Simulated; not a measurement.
input.yaml

```yaml
crystal:
  lattice:
    - [14.0, 0.0, 0.0]
    - [0.0, 14.4, 0.0]
    - [0.0, 0.0, 14.8]
  atoms:
    - { symbol: Fe, position: [0.5, 0.5, 0.5], spin: 2.0 }
  symmetry: { detect: false, time_reversal: true }
hamiltonian:
  xc: rpbe
  pseudopotentials:
    kind: paw
    paw:
      Fe: "pseudopotentials/Fe.paw"
basis:
  ecutwfc: 420
  fft_grid_basis: typed
kpoints:
  mp_grid: { grid: [1, 1, 1], shift: [0, 0, 0] }
magnetization:
  spin_polarized: true
scf:
  occupations: { method: fermi_dirac, width: 0.01 }
output:
  write_density: true
  write_potential: true
  elf: true
  volumetric_format: npy
```

Output

```
Engine: dft, aarch64-unknown-linux-gnu
Pseudopotentials: kind: paw
Pseudopotential: Fe, paw, valence charge 16, recommended cutoff 420 eV (normal) 
Functional definition: RPBE
  parameter kappa = 0.804
  parameter beta = 0.06672455060314922
  exchange = rpbe_x(kappa = kappa, mu = beta*pi^2/3)
  correlation = pbe_c(beta = beta)
Crystal: 1 atoms, lattice volume = 2983.680 Å³
Basis set: ecut = 420 eV, 58327 PW (Γ)
Bands: 13, of which v1, the nominal top of the filled ones, is band 8 counted from 1 (7 counted from 0)
Symmetry: 1 space group operations
k-points: 1
Non-local potential: Fe, projectors of the file, l = 0: 3, l = 1: 2, l = 2: 3, l = 3: 1
PAW form: soft (Blöchl's): semilocal exchange-correlation on the pseudo side does not see the compensation charge
PAW frozen core: Fe, regenerated for the run's functional, and the local potential with it (the file was generated under x = pbe(κ = 0.804, μ = 0.2195149727645171), c = pbe(β = 0.06672455060314922))
PAW one-centre angular grid: Fe, 590 points (default); XC on 64 Gauss nodes
Initial density: superposition of atomic densities (neutral atoms: chi_scale 0, normalization atom)
Starting moments: Σ|m| = 2 μB on 1 of 1 site
Initial wavefunctions: pseudopotential atomic-orbital guess
Functional: x = rpbe, c = pbe(β = 0.06672455060314922)
SCF iter   1: F=—  HF=-4480.784312 eV  |F-HF|=—  |Δ(HF+E_count)|=         —  Δρ=1.51e-2 (↑1.51e-2 ↓1.09e-2)  dr2=4.99e-1  dr2_m=4.64e0  M=4.000 μB ∫|m|=4.036 μB  β_m=0.30  ethr=3.10e-3  ⟨swp⟩=6.0  Hψ=184  notcnv=0
Mixer restart at iter 1: flushing history
SCF iter   2: F=—  HF=-4480.716159 eV  |F-HF|=—  |Δ(HF+E_count)|=   6.82e-2  Δρ=1.01e-2 (↑9.38e-3 ↓1.01e-2)  dr2=9.05e-3  dr2_m=2.60e0  M=4.000 μB ∫|m|=4.048 μB  β_m=0.64  ethr=3.10e-3  ⟨swp⟩=2.5  Hψ=63  notcnv=0
spin=Collinear: Resta preconditioning applied to the charge; magnetization (m = ρ↑ − ρ↓) channel mixes plain (no charge-response kernel on spin).
SCF iter   3: F=—  HF=-4481.289956 eV  |F-HF|=—  |Δ(HF+E_count)|=         —  Δρ=1.60e-2 (↑8.07e-3 ↓1.60e-2)  dr2=1.21e1  dr2_m=6.79e-1  M=4.000 μB ∫|m|=4.043 μB  β_m=0.64  ethr=5.66e-5  ⟨swp⟩=7.5  Hψ=107  notcnv=0
Mixer restart at iter 3: flushing history
SCF iter   4: F=—  HF=-4463.444045 eV  |F-HF|=—  |Δ(HF+E_count)|=    1.78e1  Δρ=3.80e-2 (↑3.80e-2 ↓2.55e-2)  dr2=1.18e2  dr2_m=1.30e0  M=6.000 μB ∫|m|=6.003 μB  β_m=0.31  ethr=5.66e-5  ⟨swp⟩=11.0  Hψ=257  notcnv=0  defer=2  recentre
SCF iter   5: F=—  HF=-4480.681218 eV  |F-HF|=—  |Δ(HF+E_count)|=    1.72e1  Δρ=6.85e-3 (↑4.55e-3 ↓6.85e-3)  dr2=3.06e0  dr2_m=1.15e-1  M=4.000 μB ∫|m|=4.042 μB  β_m=0.37  ethr=5.66e-5  ⟨swp⟩=5.5  Hψ=132  notcnv=0  defer=3
...
SCF 1 converged in 19 iterations: F = -4480.978029 eV  dr2 = 3.60e-8
iteration 19: the least curvature of the free energy that was read at this close is 0.001 (0.054 in the run's own bands): near zero (its residual is 0.008), and the free energy falls along no way that was tried (none was if the reading's last walks met no value under 0.05)
at 2 of the mixer's solves, the last at iteration 11, it left a direction of its history that read negative out of its fit and stepped the other way along it
WARN: The output density's exchange-correlation potential varies sharply where the density is thin. Do not read a vacuum level from v_tot or v_xc, or from such a field of the output density. On a cell that repeats whose density bears no net charge and no dipole along the vacuum's axis use v_es (v_loc + v_h of the components); under efield.dipole_correction with no amplitude use v_es + v_field, which holds any external_charges[].barrier, or the levels of the report's work_function block, which leave it out; under a non-zero efield.amplitude the vacuum is tilted and has no level; on a cell that repeats and bears such a dipole with no correction it is tilted too, and efield.dipole_correction with no amplitude gives each side of its ramp a level where efield: is served; in a cell that repeats whose density bears a net charge (total_charge, or a fill off its count) it is curved and has none; of a slab under crystal.periodic whose density bears no net charge use v_es, which has a level on each side, short of where the two are joined; of another it falls or rises all the way out and has none; of a slab beside external_charges read slab_vacuum_level instead, which it has where they leave it neutral. The grid or the basis barely resolves most such structure, and the values can differ between equally converged runs; as a rule a tighter scf.convergence.dr2_threshold does not remove it. Where the density itself ripples (under the LDA too) a higher basis.ecutwfc lessens it. The files hold the spikes' plane waves up to the density's cutoff. Files: v_tot_of_output_density and the like, and their columns of v_z.tsv (output.write_potential); v_xc_of_output_density and the like, and their columns of v_comp_z.tsv (output.write_potential_components). Measured: with its Gaussian average of σ = 0.25 Å subtracted twice, the exchange-correlation potential is over 0.1 eV at 10727 of the grid points where the equally averaged density (valence and model cores) is under 1e-3 e/Å³, and 4.48 eV at the most among them, at an averaged density of 8.8e-4 e/Å³. The input density's (outcome.potential() and, of a run that writes arrays, v_tot and v_xc) is over 0.1 eV, so measured, at 10958 points of its own thin density, 4.48 eV at the most. See output.write_potential in the manual, Limitations
SCF converged after 19 iterations
Magnetization: 4.0000 μB (10.0000 up, 6.0000 down)
Absolute magnetization: 4.0715 μB (∫|ρ↑−ρ↓|, with the PAW one-centre terms)
Spin contamination: 0.0117 ħ² per cell (⟨S²⟩ above its minimum at these occupations)
Per-site moments (μB) at R_I (Å): [(4.0000407005748455, 5.775)]
Free energy (F): -4480.978029 eV
Harris-Foulkes:  -4480.978029 eV  (|F-HF|=2.70e-8)
Internal energy: -4480.978025 eV  (E = F + TS)
E sigma→0 (E₀):  -4480.978027 eV
Entropy (-TS):   -0.000004 eV (-0.004 meV/atom)
Fermi energy:    -3.855734 eV
--- Per-component energies (eV) ---
  E_band       = -571.979659
  E_kinetic    = 340.697930
  E_local      = -5711.071277  (includes V_loc(G=0)·N_el)
  E_nonlocal   = 233.844810
  E_hartree    = 2511.197206
  E_xc         = -111.058819
  E_vxc        = -141.710664  (∫ρ·V_xc dr)
  E_paw        = -1381.566980  (= ΣΔE_a)
  E_vpaw       = -316.151892  (= ΣTr[D̂ρ^β])
  E_aug_tail   = 0.000867  (compensation charges beyond the density's cutoff)
  E_ewald      = -362.973644
  E_core_change = -0.048119  (= ΣΔE_core)
  E_smearing   = -0.000004  (= −TS)
  E_closure    = -0.000000  (closes the sum)
  Σ components = -4480.978029   (vs F -4480.978029, Δ=0.00e0)
--- Band table (eV) ---
  k-point 0 ↑: bands = ["-93.0515", "-59.6658", "-58.7643", "-58.7642", "-7.1544", "-7.1544", "-6.8916", "-6.7095", "-5.7052", "-4.9761", "-1.4243", "-1.0462", "-1.0451"]
  k-point 0 ↓: bands = ["-89.2327", "-55.6246", "-55.1198", "-55.1198", "-4.0787", "-3.9669", "-3.7445", "-3.0752", "-3.0751", "-2.6079", "-0.7766", "-0.7745", "-0.5255"]
```

Command:

```sh
dft run input.yaml --threads 4 --pin off --max-ram 8192MiB --backend cpu --events-out ev --progress --plain --runs-dir out
```

On 4 threads of Arm Neoverse V1 (shared host) this took about 52 s of wall time and 200 s of CPU time, with 1.6 GiB at the peak.
